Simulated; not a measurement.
GeClBr as a Janus 1T monolayer was relaxed with 5 functionals, cell and atoms free, the symmetry of the start kept (meshes: PBE 12×12×1, r2SCAN 6×6×1, PBEsol 6×6×1, LDA 6×6×1, HSE06 6×6×1). These are computed values for a spin-unpolarised cell that may be hypothetical; none is a measurement.

The PBEsol result:
```yaml
crystal:
  lattice:
    - [3.91361, 0.00000, 0.00000]
    - [-1.95680, 3.38928, 0.00000]
    - [0.00000, 0.00000, 29.27131]
  atoms:
    - { symbol: Ge, position: [0.00000, 0.00000, 0.30992] }
    - { symbol: Cl, position: [0.33333, 0.66667, 0.35856] }
    - { symbol: Br, position: [0.66667, 0.33333, 0.25393] }
```
Periodic in the plane only; c spans the vacuum.

The sheet's in-plane cell has a = 3.914 Å, b = 3.914 Å (γ = 120.0°), and its outermost atoms lie 3.06 Å apart along the normal. Ge has 3 Cl at 2.67 Å and 3 Br at 2.79 Å; Cl has 3 Ge at 2.67 Å; Br has 3 Ge at 2.79 Å.

Problem. What lattice does PBE give?

Solution. a = 4.006 Å; the area differs by +4.8 % from PBEsol's. Ge has 3 Cl at 2.72 Å and 3 Br at 2.84 Å; Cl has 3 Ge at 2.72 Å; Br has 3 Ge at 2.84 Å.

Problem. What lattice does LDA give?

Solution. a = 3.853 Å; the area differs by -3.1 % from PBEsol's. Around Ge lie 3 Cl at 2.64 Å and 3 Br at 2.76 Å; around Cl lie 3 Ge at 2.64 Å; around Br lie 3 Ge at 2.76 Å.

Problem. Held at the r2SCAN cell, what mean stress do LDA and PBE find, and does its sign point to their own minimum?

Solution. Yes. LDA -1.64 N/m, and its relaxed area is -5.4 % from r2SCAN's; PBE +0.60 N/m, and its relaxed area is +2.2 % from r2SCAN's. Compression counts positive, so a positive stress asks for a larger cell.

Wall-clock times with 3 atoms in the input: LDA single point, 6.1 s; PBE band structure, 7.6 s; PBEsol relaxation, 13 s; LDA relaxation, 14 s; r2SCAN relaxation, 33 s; PBE relaxation, 38 s; HSE06 relaxation, 6.9 min. They ran on 4 threads of Intel Xeon Platinum 8259CL (Skylake/Cascade Lake). Launch command: `dft run input.yaml --threads 4 --pin off --max-ram 5529MiB --backend cpu --events-out ev --progress --plain --runs-dir out`. Each time covers all that its run computed. The hosts were shared, and the program was a development build.
